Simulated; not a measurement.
Method: DFT PBE, scalar-relativistic, plane waves, PAW. All cells share a 420 eV cutoff and Γ-centred k meshes spaced about 0.3 Å⁻¹ or finer (0.25 for metals, 2π included). No spin polarisation in the final relaxations.

All energies are static (0 K, no zero-point motion). All come from trial cells, and lower structures may exist.

Question: Order these relaxed structures of Si3Bi2TeSe2 by energy, lowest first, with the energy over the lowest of them.
A.

```xyz
8
Lattice="4.0918 0.0000 0.0000 -2.0459 3.5436 0.0000 0.0000 0.0000 14.5248" Properties=species:S:1:pos:R:3 pbc="T T T"
Si    2.0459    1.1812    8.1650
Si    0.0000    0.0000    7.2624
Si    0.0000    2.3624    6.3598
Bi    0.0000    2.3624    2.2201
Bi    2.0459    1.1812   12.3047
Te    0.0000    0.0000    0.0000
Se    2.0459    1.1812    3.8747
Se    0.0000    2.3624   10.6500
```

B.

```xyz
8
Lattice="7.5054 0.0000 0.0000 0.0000 2.1040 9.8842 0.0000 -2.1040 9.8842" Properties=species:S:1:pos:R:3 pbc="T T T"
Si    0.0000    0.0000    4.8609
Si    1.8474    0.0000   11.3826
Si    5.6581    0.0000   11.3826
Bi    5.3598    0.0000    3.2156
Bi    2.1457    0.0000    3.2156
Te    0.0000    0.0000   16.2440
Se    3.7527    0.0000    9.9784
Se    0.0000    0.0000    9.9179
```

Answer: B (0 meV/atom), A (59 meV/atom). Forms: B Amm2; A P-3m1. A holds Si–Si nets (shortest 2.53 Å); in B the shortest Si–Si distance is 3.69 Å. Even the lowest lies +0.07 eV/atom against the elements.

No dispersion correction is applied, so the spacing and binding between layers, chains or molecules are poorly described (Amm2, P-3m1), and this can change margins and order among such cells. These runs have no spin–orbit coupling, which can matter for Bi and Te. With atoms moved at random, P-3m1 (by 70 meV/atom) fell into a lower structure. Without a clear test, and held by symmetry: Amm2.

Some structure types and database cells were kept out of the candidates from the start, so a known form may be missing.

Run times: 4 of the runs behind this (PBE cell relaxation; inputs of 8 atoms) needed 17 s to 7.6 min of wall time each, on one thread of Intel Xeon Gold 6455B (Sapphire Rapids). Launch command: `dft run input.yaml --threads 1 --pin off --max-ram 2560MiB --backend cpu --events-out ev --progress --plain --runs-dir out`. The hosts were shared, and the program was a development build.
